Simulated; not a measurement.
Method: DFT PBE, scalar-relativistic, plane waves, PAW. Several structures of CdHg₂Se₃ were relaxed, and the powder pattern of one of them was computed from 10° to 70° in 2θ (λ = 1.5406 Å; lines under 1 % are left out).

Cu Kα1 powder pattern (kinematic, no thermal factors).
```json
{"2θ (°)": "17.70", "relative intensity": "2"}
{"2θ (°)": "22.35", "relative intensity": "7"}
{"2θ (°)": "23.62", "relative intensity": "60"}
{"2θ (°)": "24.52", "relative intensity": "10"}
{"2θ (°)": "25.06", "relative intensity": "22"}
{"2θ (°)": "26.68", "relative intensity": "12"}
{"2θ (°)": "26.73", "relative intensity": "14"}
{"2θ (°)": "27.89", "relative intensity": "10"}
{"2θ (°)": "28.75", "relative intensity": "51"}
{"2θ (°)": "29.40", "relative intensity": "100"}
{"2θ (°)": "34.12", "relative intensity": "8"}
{"2θ (°)": "34.52", "relative intensity": "2"}
{"2θ (°)": "36.02", "relative intensity": "4"}
{"2θ (°)": "37.99", "relative intensity": "12"}
{"2θ (°)": "39.08", "relative intensity": "3"}
{"2θ (°)": "41.56", "relative intensity": "35"}
{"2θ (°)": "41.62", "relative intensity": "26"}
{"2θ (°)": "41.82", "relative intensity": "5"}
{"2θ (°)": "42.20", "relative intensity": "3"}
{"2θ (°)": "43.43", "relative intensity": "10"}
{"2θ (°)": "43.71", "relative intensity": "2"}
{"2θ (°)": "44.01", "relative intensity": "1"}
{"2θ (°)": "45.23", "relative intensity": "1"}
{"2θ (°)": "45.62", "relative intensity": "4"}
{"2θ (°)": "45.84", "relative intensity": "18"}
{"2θ (°)": "46.06", "relative intensity": "2"}
{"2θ (°)": "47.03", "relative intensity": "23"}
{"2θ (°)": "47.06", "relative intensity": "20"}
{"2θ (°)": "47.06", "relative intensity": "3"}
{"2θ (°)": "47.96", "relative intensity": "11"}
{"2θ (°)": "48.33", "relative intensity": "11"}
{"2θ (°)": "49.66", "relative intensity": "4"}
{"2θ (°)": "49.74", "relative intensity": "4"}
{"2θ (°)": "49.84", "relative intensity": "2"}
{"2θ (°)": "50.25", "relative intensity": "3"}
{"2θ (°)": "51.62", "relative intensity": "1"}
{"2θ (°)": "52.18", "relative intensity": "7"}
{"2θ (°)": "52.23", "relative intensity": "8"}
{"2θ (°)": "52.27", "relative intensity": "2"}
{"2θ (°)": "53.22", "relative intensity": "2"}
{"2θ (°)": "53.39", "relative intensity": "2"}
{"2θ (°)": "54.28", "relative intensity": "1"}
{"2θ (°)": "54.76", "relative intensity": "6"}
{"2θ (°)": "54.97", "relative intensity": "11"}
{"2θ (°)": "54.98", "relative intensity": "2"}
{"2θ (°)": "55.06", "relative intensity": "5"}
{"2θ (°)": "57.62", "relative intensity": "3"}
{"2θ (°)": "59.55", "relative intensity": "2"}
{"2θ (°)": "59.93", "relative intensity": "2"}
{"2θ (°)": "59.95", "relative intensity": "4"}
{"2θ (°)": "60.04", "relative intensity": "5"}
{"2θ (°)": "60.50", "relative intensity": "16"}
{"2θ (°)": "61.00", "relative intensity": "6"}
{"2θ (°)": "63.42", "relative intensity": "2"}
{"2θ (°)": "64.19", "relative intensity": "7"}
{"2θ (°)": "64.26", "relative intensity": "5"}
{"2θ (°)": "64.31", "relative intensity": "3"}
{"2θ (°)": "65.70", "relative intensity": "2"}
{"2θ (°)": "65.86", "relative intensity": "1"}
{"2θ (°)": "66.16", "relative intensity": "1"}
{"2θ (°)": "66.61", "relative intensity": "4"}
{"2θ (°)": "66.86", "relative intensity": "2"}
{"2θ (°)": "67.74", "relative intensity": "5"}
{"2θ (°)": "67.83", "relative intensity": "3"}
{"2θ (°)": "67.91", "relative intensity": "2"}
{"2θ (°)": "68.45", "relative intensity": "3"}
{"2θ (°)": "68.58", "relative intensity": "4"}
{"2θ (°)": "68.59", "relative intensity": "1"}
{"2θ (°)": "68.77", "relative intensity": "4"}
{"2θ (°)": "68.85", "relative intensity": "4"}
```

Question: Which structure gives it?
A. Space group P3m1 (No. 156), trigonal, a = 4.414 Å, c = 10.794 Å. Around Cd lie 4 Se at 2.69 Å; Hg on its first site is surrounded by 4 Se at 2.71 Å; Se on its first site has 1 Cd at 2.69 Å and 3 Hg at 2.71 Å; 3 more sites not described.
B. Space group C2 (No. 5), monoclinic, a = 7.353 Å, b = 4.733 Å, c = 10.064 Å, β = 95.6°. Cd has 4 Se at 2.68–2.76 Å; Hg has 2 Se at 2.51–2.52 Å; Se on a site of symmetry 2 has 2 Hg at 2.52 Å; 1 more site not described.
C. Space group P6_3mc (No. 186), hexagonal, a = 4.413 Å, c = 21.624 Å. Cd has 4 Se at 2.69–2.70 Å; Hg on its first site has 4 Se at 2.71–2.72 Å; Se on its first site is surrounded by 3 Cd at 2.69 Å and 1 Hg at 2.72 Å; 3 more sites not described.

Answer: B. Its strongest line, at 2θ = 29.40°, has d = λ/(2 sin θ) = 3.035 Å and is the (1 1 2) reflection of the conventional C2 cell with a = 7.353 Å, b = 4.733 Å, c = 10.064 Å, β = 95.6°. The others have their strongest lines at 24.7° (A); 26.4° (C).

The cells needn't be stable.
